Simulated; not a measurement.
Theory: DFT PBE, scalar-relativistic, plane waves, PAW. Settings: cutoff 420 eV, Γ-centred meshes spaced at most about 0.3 Å⁻¹, and about 0.25 Å⁻¹ or finer for metals (2π included), Gaussian smearing. No spin polarisation in the final relaxations.

Temperature and zero-point effects are left out.

Compare these two cells of In2GaAs3, each relaxed at this level.

A.

```
In Ga As
1.0
     5.59354    0.00000    0.00000
    -2.79677    4.84415    0.00000
     0.00000    0.00000    8.75652
In Ga As
2 1 3
Direct
  0.00000 0.00000 0.19062
  0.00000 0.00000 0.80938
  0.00000 0.00000 0.50000
  0.50000 0.00000 0.50000
  0.00000 0.50000 0.50000
  0.50000 0.50000 0.50000
```

B.

```
In Ga As
1.0
     4.54500    0.00000    0.00000
    -2.27250    3.93608    0.00000
     0.00000    0.00000    8.36258
In Ga As
2 1 3
Cartesian
  0.0000 2.6241 2.1082
  0.0000 2.6241 6.2544
  0.0000 0.0000 0.0000
  0.0000 0.0000 4.1813
  2.2725 1.3120 0.0000
  2.2725 1.3120 4.1813
```

Question: Which is lower in energy, and by how much?

Answer: B is lower, by 0.40 eV/atom. A has space group P6/mmm (No. 191), 39.5 Å³/atom and no gap on its mesh; B has space group P-6m2 (No. 187), 24.9 Å³/atom and no gap. Counting As atoms around Ga and In (those within 1.25 times the shortest such distance or 1.15 times the sum of covalent radii, 1.27 where that leaves under three; the shortest distance is added where it exceeds 1.18 times the sum of covalent radii), A has In 6 from 3.9 Å, Ga 6 and B has In 9 from 3.3 Å, Ga 3. The denser one is the lower, and pressure would at first widen the difference. Even the lower one lies +0.15 eV/atom against the reference forms of the elements (uncorrected), so neither is stable at this level. Both come from invented guesses.

Cells relaxed within their symmetry can be saddle points.

Cost: of two of the runs behind this (PBE cell relaxation; inputs of 6 atoms), the shorter needed 5 min of wall time and the longer 11 min, on one thread of AMD EPYC (Zen 3). Launch command: `dft run input.yaml --threads 1 --pin off --max-ram 2560MiB --backend cpu --events-out ev --progress --plain --runs-dir out`. The hosts were shared with other jobs. The program was a development build.
